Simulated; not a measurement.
Level of theory: DFT PBE, scalar-relativistic, plane waves, PAW. Settings: cutoff 420 eV, Γ-centred meshes spaced at most about 0.3 Å⁻¹, and about 0.25 Å⁻¹ or finer for metals (2π included), Gaussian smearing. No spin polarisation in the final relaxations.

These are static total energies at zero pressure. All come from trial cells, and lower structures may exist.

Question: Order these relaxed structures of Al2SiO by energy, lowest first, with the energy over the lowest of them.
A.

```
Al Si O
1.0
     4.80195    0.00000    0.00000
    -2.40097    4.15861    0.00000
     0.00000    0.00000    3.36493
Al Si O
2 1 1
Cartesian
  0.0000 2.7724 1.6825
  2.4010 1.3862 1.6825
  0.0000 0.0000 1.6825
  0.0000 0.0000 0.0000
```

B.

```
Al Si O
1.0
     2.80406    0.00000    0.00000
     0.00000    2.80406    0.00000
     0.00000    0.00000    6.48305
Al Si O
2 1 1
Cartesian
  1.4020 1.4020 1.4078
  1.4020 1.4020 5.0752
  0.0000 0.0000 3.2415
  0.0000 0.0000 0.0000
```

C.

```
Al Si O
1.0
     3.47487    0.00000    0.00000
     0.00000    3.47487    0.00000
     0.00000    0.00000    4.75391
Al Si O
2 1 1
Direct
  0.50000 0.50000 0.00000
  0.00000 0.00000 0.50000
  0.00000 0.00000 0.00000
  0.50000 0.50000 0.50000
```

D.

```
Al Si O
1.0
     3.39218    0.00000    0.00000
     0.00000    3.39218    0.00000
     0.00000    0.00000    5.52141
Al Si O
2 1 1
Direct
  0.00000 0.50000 0.17330
  0.50000 0.00000 0.82670
  0.50000 0.50000 0.50000
  0.00000 0.00000 0.00000
```

Answer: D (0 meV/atom), C (304 meV/atom), B (475 meV/atom), A (510 meV/atom). Forms: D P-4m2; C P4/mmm; B P4/mmm; A P6/mmm. Counting Al or Si atoms around O (for each partner element, those within 1.25 times its shortest distance or 1.15 times the sum of covalent radii, where it is the nearest in units of that sum or under 1.3; the shortest distance is added where it is long for a bond): D has O 4; C has O 6 from 2.4 Å; B has O 8 from 2.4 Å; A has O 2.

Cells relaxed within their symmetry can be saddle points. Some candidate types were left out of the draw beforehand, so a known form may be missing.

Run times: 4 of the runs behind this (PBE cell relaxation; inputs of 4 atoms) took 16 s to 1.9 min of wall time each, on one thread of Intel Xeon 6975P-C (Granite Rapids). Launch command: `dft run input.yaml --threads 1 --pin off --max-ram 2560MiB --backend cpu --events-out ev --progress --plain --runs-dir out`. The hosts were shared with other jobs. The program was a development build.
